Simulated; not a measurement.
A run on GaB3Sb4, ordered on the zincblende lattice (Amm2) with 8 atoms a cell left the output below. It starts from a guessed cell.

Starting structure:
```
B Ga Sb
1.0
     3.78679    0.00000    0.00000
     0.00000    3.78679    5.35533
     0.00000   -3.78679    5.35533
B Ga Sb
3 1 4
Direct
  0.00000 0.00000 0.00000
  0.50000 0.00000 0.50000
  0.50000 0.50000 0.00000
  0.00000 0.50000 0.50000
  0.50000 0.12500 0.12500
  0.00000 0.12500 0.62500
  0.00000 0.62500 0.12500
  0.50000 0.62500 0.62500
```

What the program printed (shortened):
```
Pseudopotential: B, paw, valence charge 3, recommended cutoff 420 eV (normal)
Pseudopotential: Ga, paw, valence charge 13, recommended cutoff 420 eV (normal)
Pseudopotential: Sb, paw, valence charge 15, recommended cutoff 420 eV (normal)
Functional definition: PBE
  parameter kappa = 0.804
  parameter beta = 0.06672455060314922
  exchange = pbe_x(kappa = kappa, mu = beta*pi^2/3)
  correlation = pbe_c(beta = beta)
Crystal: 8 atoms, lattice volume = 153.588 Å³
Basis set: ecut = 420 eV, 2997 PW (Γ)
Bands: 50, of which v1, the nominal top of the filled ones, is band 41 counted from 1 (40 counted from 0)
Symmetry: 4 space group operations
Space group: Amm2 (ITA 38)
k-points: 28 of 96 (time reversal used)
preconditioner: auto → Resta (q_TF=auto, 2.457 Å⁻¹)  ε∞=3.9  [σ=0.020 eV  ℏωp=19.4 eV]
relax step 1: F+E_penalty+E_count = -30184.22126611 eV  max|allowed force component| = 4.695e0 eV/Å  Δτ_max = 0.0000 Å  P = +11.016 GPa  Ω = 153.588 Å³
relax step 2: F+E_penalty+E_count = -30185.53403156 eV  max|allowed force component| = 2.751e-1 eV/Å  Δτ_max = 0.1946 Å  P = +3.499 GPa  Ω = 161.163 Å³
relax step 3: F+E_penalty+E_count = -30185.62469623 eV  max|allowed force component| = 1.392e-1 eV/Å  Δτ_max = 0.0294 Å  P = -0.176 GPa  Ω = 168.451 Å³
relax step 4: F+E_penalty+E_count = -30185.62871562 eV  max|allowed force component| = 4.626e-2 eV/Å  Δτ_max = 0.0094 Å  P = -0.037 GPa  Ω = 168.175 Å³
relax step 5: F+E_penalty+E_count = -30185.62901620 eV  max|allowed force component| = 1.424e-2 eV/Å  Δτ_max = 0.0033 Å  P = +0.001 GPa  Ω = 168.094 Å³
relax step 6: F+E_penalty+E_count = -30185.62904577 eV  max|allowed force component| = 2.233e-3 eV/Å  Δτ_max = 0.0022 Å  P = -0.002 GPa  Ω = 168.114 Å³
relax step 7: F+E_penalty+E_count = -30185.63702458 eV  max|allowed force component| = 2.150e-3 eV/Å  Δτ_max = 0.0000 Å  P = +0.020 GPa  Ω = 168.114 Å³  (SCF on a basis re-selected at this cell)
Free energy (F): -30185.637025 eV
Internal energy: -30185.636731 eV  (E = F + TS)
E sigma→0 (E₀):  -30185.636878 eV
Entropy (-TS):   -0.000294 eV (-0.037 meV/atom)
Fermi energy:    9.821983 eV
--- Per-component energies (eV) ---
  E_band       = -720.129504
  E_kinetic    = 1080.201678
  E_local      = -8897.377385
  E_nonlocal   = 1915.224898
  E_hartree    = 4072.396071
  E_xc         = -715.484308
  E_vxc        = -552.972405
  E_paw        = -20533.206080
  E_vpaw       = -2409.998441
  E_ewald      = -7107.391472
  E_smearing   = -0.000294
--- Forces (eV/Å), atoms counted from 1 ---
  atom   1  B       0.00000      0.00000      0.00215
  atom   2  B       0.00000    -0.00042    -0.00109
  atom   3  B       0.00000      0.00042    -0.00109
  atom   4  Ga      0.00000      0.00000      0.00086
  atom   5  Sb      0.00000      0.00000      0.00113
  atom   6  Sb      0.00000    -0.00162    -0.00112
  atom   7  Sb      0.00000      0.00162    -0.00112
  atom   8  Sb      0.00000      0.00000      0.00027
--- Stress (GPa, compression-positive) ---
        0.014500       0.000000       0.000000
        0.000000       0.020850       0.000000
        0.000000       0.000000       0.026113
  P = ⅓ Tr σ = 0.0205 GPa (0.205 kbar)
--- Relaxed structure (6 steps of the walk, 6 accepted, 1 SCFs on fresh bases) ---
  F+E_penalty+E_count = -30185.63702458 eV   max|allowed force component| = 2.150e-3 eV/Å
  cell:  # Å, volume = 168.1139 Å³
    - [3.875136, 0.000000, 0.000000]
    - [0.000000, 3.910265, 5.547284]
    - [0.000000, -3.910265, 5.547284]
  atoms:
    - { symbol: B, position: [0.000000, -0.001730, -0.001730] }
    - { symbol: B, position: [0.500000, -0.001683, 0.502817] }
    - { symbol: B, position: [0.500000, 0.502817, -0.001683] }
    - { symbol: Ga, position: [0.000000, 0.498133, 0.498133] }
    - { symbol: Sb, position: [0.500000, 0.124473, 0.124473] }
    - { symbol: Sb, position: [0.000000, 0.101266, 0.633712] }
    - { symbol: Sb, position: [0.000000, 0.633712, 0.101266] }
    - { symbol: Sb, position: [0.500000, 0.643012, 0.643012] }
```

Problem. What input produced it? Give the YAML.

Solution.
```yaml
crystal:
  # lattice and atoms as above
kpoints:
  mp_grid: { grid: [6, 4, 4] }
hamiltonian:
  xc: pbe
scf:
  occupations: { method: fermi_dirac, width: 0.02 }
relax:
  f_tol: 0.005
  cell: {}
```
The relax steps with a changing cell volume need the relax block with cell. Keys that only write grids to files are left aside. Not every key shows in the log; this is the file that was used.

Run as `dft run input.yaml --threads 4 --pin off --max-ram 6451MiB --backend cpu --events-out ev --progress --plain --runs-dir out`. It took 46 s on 4 threads of Arm Neoverse V2 (shared host), load about 0.5 per core; peak host memory 0.59 GiB.

Values at 0 K without nuclear motion; spin polarisation is off, and the phase may be a hypothetical one.

Where bands overlap, v1 and c1 are numbered by the electron count and aren't everywhere filled or empty.
